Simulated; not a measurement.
A set of 12 reactions (hydrogen abstraction), with CCSD(T)/CBS values in kJ/mol:

```
                                                  reaction      ΔE
`N[SiH](O)Cl` + `F[C](F)F`• → `[NH][SiH](O)Cl`• + `FC(F)F`    29.0
     `[SiH3][O][GaH2]` + `[OH]`• → `[SiH3][O][GaH]`• + H₂O  -169.4
                                     `[KH]` + H• → K• + H₂  -280.4
                                   `[KH]` + Cl• → K• + HCl  -270.4
  `[CH3][Ga]([CH3])[F]` + H• → `[CH2][Ga]([CH3])[F]`• + H₂    -9.8
                      `FCBr` + `[CH3]`• → `F[CH]Br`• + CH₄   -22.5
                       `NBN` + `[SiH3]`• → `N[B]N`• + SiH₄    68.8
         `N[SiH](O)Cl` + `[OH]`• → `[NH][SiH](O)Cl`• + H₂O   -21.7
                             `SBCl` + F• → `S[B]Cl`• + H–F  -139.0
                              `[KH]` + `[CH3]`• → K• + CH₄  -292.1
    `[SiH3][O][GaH2]` + `[CH3]`• → `[SiH3][O][GaH]`• + CH₄  -112.2
                     `N[SiH](N)F` + H• → `N[Si](N)F`• + H₂   -30.5
```

Program: an electronic-structure code. Geometries: PBE0-D4/def2-TZVP. ΔE: electronic, gas phase. CBS: MP2 limit from def2 TZ/QZ plus the TZ coupled-cluster correction, frozen cores. This one scheme is used for every species, atoms too. DFT in def2-TZVPP. B3LYP here is the variant with VWN-RPA as its local correlation; programs differ in this. HSE06 is defined as in plane-wave codes. Open shells (•) are unrestricted, without spin–orbit coupling. Spin–orbit coupling would lower the free atoms: a little for Cl, F. For Br, Ga, K outer-core shells are correlated without core-valence functions, so the limit isn't a true one: a few kJ/mol of doubt a bond, and 10 to 20 or more in all where bonds break to atoms. Scalar relativity is left out up to krypton. Each species was taken in one conformer, which may not be the lowest.

**Question.** Give the mean, mean absolute and largest difference (level minus CCSD(T)/CBS, kJ/mol) for: PBE-D4, r2SCAN0-D4, HSE06-D4, ωB97X-V, PBE-QIDH, PBE, r2SCAN, B3LYP, HF/def2-SVP, MP2/def2-SVP, CCSD(T)/def2-SVP, HF/def2-QZVPP, MP2/CBS(def2), CCSD/CBS(def2). (Best estimate.)

**Answer.** The program gave:
```
           level  mean  mean absolute  largest
          PBE-D4  -6.6           11.6    -22.1
      r2SCAN0-D4   0.8            5.9     13.2
        HSE06-D4  -1.4            5.6    -13.2
         ωB97X-V   4.6            6.9     18.2
        PBE-QIDH   0.1            7.2    -14.6
             PBE  -7.8           12.1    -23.3
          r2SCAN  -3.4            6.2    -15.9
           B3LYP  -3.5            6.8    -15.1
     HF/def2-SVP  26.6           32.6    114.6
    MP2/def2-SVP   1.4           15.0    -38.4
CCSD(T)/def2-SVP   4.2           12.7     41.4
   HF/def2-QZVPP  22.7           30.5     98.3
   MP2/CBS(def2)  -4.6           12.8    -24.8
  CCSD/CBS(def2)   1.8            3.4      6.9
```

The largest T1 diagnostic in the set is 0.017, for `[KH]` (customary mark 0.02).

CCSD(T)/CBS is a level of theory with its own doubt, and the functionals carry their triple-zeta basis error, so these figures describe this set and don't rank the functionals.

Wall times of runs on species here (2 to 10 atoms): CCSD(T)/def2-SVP single point (26 runs), 0.1 to 16 s each on 2 to 4 threads; PBE0-D4/def2-TZVPP single point (26 runs), 0.05 to 6.5 s each on 2 to 4 threads; HSE06-D4/def2-TZVPP single point (12 runs), 0.45 to 7 s each on 2 to 4 threads; CCSD(T)/def2-QZVPP single point (13 runs), 0.15 s to 5.5 min each on 2 to 4 threads, plus one NVIDIA H100 GPU for one of the runs; CCSD(T)/def2-TZVPP single point (26 runs), 0.1 s to 6.5 min each on 2 to 4 threads; PBE0-D4/def2-TZVP vibrational analysis (26 runs), 0.15 s to 2.2 min each on 2 to 4 threads. They ran on various AMD EPYC and Arm Neoverse processors (where recorded). Some hosts and some GPUs were shared with other jobs. The program was a development build.
